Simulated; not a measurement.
# Ionic part of the dielectric constant of CdS₃, mode by mode

The calculation used an electronic-structure code, DFT PBE, scalar-relativistic, plane waves, PAW. Cutoff 420 eV, 6×6×4 k-points (Γ-centred), fixed occupations. No spin polarisation. Phonons by linear response, acoustic sum rule imposed.

Space group P-42_1m (No. 113), tetragonal, a = 6.034 Å, c = 7.645 Å. Around Cd lie 4 S at 2.57 Å; S on a site of symmetry 2mm is surrounded by 2 S at 2.07 Å; S on a site of symmetry m has 1 S at 2.07 Å and 2 Cd at 2.57 Å.

The cell was found from a proposed guess, not taken from experiment. Modes under 40 cm⁻¹ are poorly fixed, and the static dielectric constant leans on them. No dispersion correction is applied, so modes and constants that involve weak contacts between layers, chains or molecules come out too soft.

The primitive cell has V = 278.38 Å³ and ε∞,yy = 4.498. Each polar mode adds Δε = (4.92064×10⁷/V)·S/ν² along y, with S its oscillator strength in e²/amu, ν in cm⁻¹ and V in Å³.

Problem. From these modes, find each Δε and ε0,yy.
```csv
ν (cm⁻¹),S_yy (e²/amu)
37.43,0.03362
70.66,0.03747
105.27,0.01125
179.58,0.00558
263.70,0.1831
445.90,0.1076
```

Solution.
| ν (cm⁻¹) | Δε |
| --- | --- |
| 37.43 | 4.24 |
| 70.66 | 1.33 |
| 105.27 | 0.18 |
| 179.58 | 0.03 |
| 263.70 | 0.47 |
| 445.90 | 0.10 |

The sum is 6.35, so ε0,yy = 10.85; the run's tensor has 10.84.

Problem. Where do the longitudinal modes lie for a wave vector along y?

Solution. At 46.63, 80.58, 107.84, 180.13, 277.21, 450.98 cm⁻¹. The Lyddane–Sachs–Teller product Π(ν_LO/ν_TO)² = 2.41 agrees with ε0/ε∞ = 2.41.

The PBE phonon run behind this took 3.9 min of wall time on 3 threads of Intel Xeon 6975P-C (Granite Rapids), with a peak memory of 3.8 GiB. Command: `dft run input.yaml --threads 3 --pin off --max-ram 7680MiB --backend cpu --events-out ev --progress --plain --runs-dir out`. The host was shared, so the time is rough. The program was a development build.
